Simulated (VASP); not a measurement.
# Si: gap renormalisation by q mesh

Si, Fd-3m (no. 227), 2 atoms in the cell. PBE, electron-phonon self-energy by perturbation theory (Fan-Migdal and Debye-Waller); PAW potentials Si (PBE set).

Variation: series of q meshes; Supercell: 3 × 3 × 3.

## Input

INCAR.step1:
```
ALGO = Normal
EDIFF = 1E-8
EDIFFG = -0.001
EFERMI = MIDGAP
ENCUT = 320
GGA = PE
IBRION = 2
ISIF = 3
ISMEAR = 0
LASPH = T
LCHARG = F
LREAL = F
LWAVE = F
NELM = 100
NSW = 60
PREC = Accurate
SIGMA = 0.01
```

INCAR.step2:
```
ALGO = Normal
EDIFF = 1E-6
EFERMI = MIDGAP
ELPH_POT_GENERATE = T
ELPH_POT_LATTICE = 0.0000000000 2.7333846027 2.7333846027 2.7333846027 0.0000000000 2.7333846027 2.7333846027 2.7333846027 0.0000000000
ENCUT = 320
GGA = PE
IBRION = 6
ISMEAR = 0
KPAR = 2
LASPH = T
LCHARG = F
LREAL = F
LWAVE = F
NELM = 100
NFREE = 2
NSW = 1
POTIM = 0.015
PREC = Accurate
SIGMA = 0.01
```

INCAR.step3:
```
SYSTEM = Si
ALGO = Normal ; EDIFF = 1E-8
EFERMI = MIDGAP ; ELPH_IGNORE_IMAG_PHONONS = .TRUE.
ELPH_MODE = RENORM ; ELPH_NBANDS = -2
ELPH_SELFEN_DELTA = 0.01 ; ELPH_SELFEN_TEMPS = 0
ENCUT = 320 ; GGA = PE
ISMEAR = 0 ; KPAR = 8
LASPH = .TRUE. ; LCHARG = .FALSE.
LREAL = .FALSE. ; LWAVE = .FALSE.
NELM = 100 ; PREC = Accurate
SIGMA = 0.01
```

KPOINTS.step1:
```
k-points
0
Gamma
  10 10 10
```

KPOINTS.step2:
```
Automatic mesh
0
Gamma
  2 2 2
  0 0 0
```

KPOINTS.step3:
```
k-points
0
Gamma
  6 6 6
```

KPOINTS_ELPH.step3:
```
Automatic mesh
0
Gamma
  4 4 4
  0 0 0
```

KPOINTS_ELPH.step4:
```
Automatic mesh
0
Gamma
  5 5 5
  0 0 0
```

KPOINTS_ELPH.step5:
```
Automatic mesh
0
Gamma
  6 6 6
  0 0 0
```

KPOINTS_ELPH.step6:
```
Automatic mesh
0
Gamma
  8 8 8
  0 0 0
```

KPOINTS_ELPH.step7:
```
Automatic mesh
0
Gamma
  10 10 10
  0 0 0
```

POSCAR.step1:
```
Si
1.0
    0.0000000000      2.7218511865      2.7218511865
    2.7218511865      0.0000000000      2.7218511865
    2.7218511865      2.7218511865      0.0000000000
Si
2
Direct
    0.5000000000      0.5000000000      0.5000000000
    0.7500000000      0.7500000000      0.7500000000
```

POSCAR.step2:
```
Si
 1.0000000000000000
     0.0000000000000000    8.2001538081902048    8.2001538081902048
     8.2001538081902048    0.0000000000000000    8.2001538081902048
     8.2001538081902048    8.2001538081902048    0.0000000000000000
 Si
  54
Direct
  0.1666666666666667  0.1666666666666667  0.1666666666666667
  0.1666666666666666  0.1666666666666666  0.4999999999999999
  0.1666666666666666  0.1666666666666666  0.8333333333333334
  0.1666666666666666  0.4999999999999999  0.1666666666666667
  0.1666666666666666  0.4999999999999999  0.4999999999999999
  0.1666666666666663  0.4999999999999996  0.8333333333333337
  0.1666666666666667  0.8333333333333334  0.1666666666666666
  0.1666666666666664  0.8333333333333331  0.5000000000000001
  0.1666666666666667  0.8333333333333333  0.8333333333333333
  0.4999999999999999  0.1666666666666666  0.1666666666666667
  0.4999999999999999  0.1666666666666666  0.4999999999999999
  0.4999999999999996  0.1666666666666663  0.8333333333333337
  0.4999999999999999  0.4999999999999999  0.1666666666666666
  0.4999999999999999  0.4999999999999999  0.4999999999999999
  0.4999999999999999  0.4999999999999999  0.8333333333333331
  0.4999999999999999  0.8333333333333334  0.1666666666666666
  0.4999999999999997  0.8333333333333329  0.5000000000000003
  0.5000000000000002  0.8333333333333335  0.8333333333333330
  0.8333333333333334  0.1666666666666667  0.1666666666666666
  0.8333333333333331  0.1666666666666664  0.5000000000000001
  0.8333333333333333  0.1666666666666667  0.8333333333333333
  0.8333333333333334  0.4999999999999999  0.1666666666666666
  0.8333333333333330  0.4999999999999998  0.5000000000000002
  0.8333333333333335  0.5000000000000002  0.8333333333333330
  0.8333333333333333  0.8333333333333333  0.1666666666666667
  0.8333333333333333  0.8333333333333333  0.5000000000000000
  0.8333333333333333  0.8333333333333333  0.8333333333333333
  0.2500000000000000  0.2500000000000000  0.2500000000000000
  0.2500000000000000  0.2500000000000000  0.5833333333333333
  0.2500000000000000  0.2500000000000000  0.9166666666666667
  0.2500000000000000  0.5833333333333333  0.2500000000000000
  0.2499999999999999  0.5833333333333334  0.5833333333333334
  0.2499999999999998  0.5833333333333330  0.9166666666666670
  0.2500000000000000  0.9166666666666667  0.2500000000000000
  0.2499999999999998  0.9166666666666665  0.5833333333333335
  0.2500000000000001  0.9166666666666666  0.9166666666666666
  0.5833333333333333  0.2500000000000000  0.2500000000000000
  0.5833333333333334  0.2499999999999999  0.5833333333333334
  0.5833333333333330  0.2499999999999998  0.9166666666666670
  0.5833333333333334  0.5833333333333334  0.2499999999999999
  0.5833333333333334  0.5833333333333334  0.5833333333333334
  0.5833333333333334  0.5833333333333334  0.9166666666666666
  0.5833333333333333  0.9166666666666667  0.2500000000000000
  0.5833333333333331  0.9166666666666664  0.5833333333333336
  0.5833333333333336  0.9166666666666669  0.9166666666666664
  0.9166666666666667  0.2500000000000000  0.2500000000000000
  0.9166666666666665  0.2499999999999998  0.5833333333333335
  0.9166666666666666  0.2500000000000001  0.9166666666666666
  0.9166666666666667  0.5833333333333333  0.2500000000000000
  0.9166666666666664  0.5833333333333331  0.5833333333333336
  0.9166666666666669  0.5833333333333336  0.9166666666666664
  0.9166666666666666  0.9166666666666666  0.2500000000000001
  0.9166666666666666  0.9166666666666666  0.5833333333333334
  0.9166666666666666  0.9166666666666666  0.9166666666666666
```

Commands (each step's output is kept before the next begins):
```
cat potpaw_PBE.64/Si/POTCAR > POTCAR
cp INCAR.step1 INCAR
cp KPOINTS.step1 KPOINTS
cp POSCAR.step1 POSCAR
mpirun -np 8 vasp_std > vasp.out
cp CONTCAR POSCAR
cp INCAR.step2 INCAR
cp KPOINTS.step2 KPOINTS
cp POSCAR.step2 POSCAR
mpirun -np 8 vasp_std > vasp.out
cp CONTCAR_ELPH POSCAR
cp INCAR.step3 INCAR
cp KPOINTS.step3 KPOINTS
cp KPOINTS_ELPH.step3 KPOINTS_ELPH
mpirun -np 8 vasp_std > vasp.out
cp CONTCAR_ELPH POSCAR
cp KPOINTS_ELPH.step4 KPOINTS_ELPH
mpirun -np 8 vasp_std > vasp.out
cp CONTCAR_ELPH POSCAR
cp KPOINTS_ELPH.step5 KPOINTS_ELPH
mpirun -np 8 vasp_std > vasp.out
cp CONTCAR_ELPH POSCAR
cp KPOINTS_ELPH.step6 KPOINTS_ELPH
mpirun -np 8 vasp_std > vasp.out
cp CONTCAR_ELPH POSCAR
cp KPOINTS_ELPH.step7 KPOINTS_ELPH
mpirun -np 8 vasp_std > vasp.out
```

## Result

- Zero-point change of the fundamental gap on the finest mesh (meV): -61

Zero-point change of the gap by mesh:

| mesh | fundamental (meV) | gap on the mesh, without the coupling (eV) |
|---|---|---|
| 4x4x4 | -111.1 | 0.749 |
| 5x5x5 | -80.5 | 0.615 |
| 6x6x6 | -85.5 | 0.749 |
| 8x8x8 | -64.3 | 0.647 |
| 10x10x10 | -60.7 | 0.615 |

Limits: Points of the mesh where the interpolated phonons come out imaginary (near Gamma, with a small supercell) are skipped; the gap is that between points of the mesh, which can miss the true band edges, and the mesh isn't shown to be converged.

VASP 6.6.1 took 756 s on 8 cores (Intel Xeon 6975P-C (Granite Rapids)), a shared host.
